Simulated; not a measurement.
Two states of VF3

```
CELL_PARAMETERS angstrom
0.00000 3.93741 3.93741
3.93741 0.00000 3.93741
3.93741 3.93741 0.00000
ATOMIC_POSITIONS crystal
V 0.00000 0.00000 0.00000
V 0.50000 0.50000 0.50000
F 0.75000 0.25000 0.25000
F 0.25000 0.75000 0.75000
F 0.25000 0.75000 0.25000
F 0.75000 0.25000 0.75000
F 0.25000 0.25000 0.75000
F 0.75000 0.75000 0.25000
```

The numbers come from plane-wave PAW DFT: r2SCAN, with U_eff = 4.47 eV on V d (all-electron-ortho-atomic projectors), 500 eV, 5×5×5 Γ-centred k points, fermi-dirac occupations (width 0.0596 eV). Nothing was relaxed.

State A: V1 down, V2 up (collinear spin). State B: V1 up, V2 up (collinear spin).

**Question.** Which state is lower, and how do they differ?

**Answer.** State A is lower by 1.7 meV an atom at zero smearing.

| state | free energy (meV/atom) | largest moment in a small sphere (μB) | net moment (μB/cell) | gap on mesh (eV) | pressure (GPa) | largest force (eV/Å) |
| --- | --- | --- | --- | --- | --- | --- |
| A | 0.0 | 1.58 | 0.00 | 3.98 | -3.0 | 0.02 |
| B | 1.7 | 1.59 | 4.00 | 3.56 | -2.9 | 0.02 |

Origin: a known structure type with other elements, at an estimated volume, so it need not be a known compound. Caveats: an odd or shifted mesh can miss the band edges, so this level's true gap may be smaller.

Of two timed runs behind this (inputs of 8 atoms), the shorter took 3.1 min of wall time and the longer 3.4 min, on one thread (processor not recorded). The program was a development build.
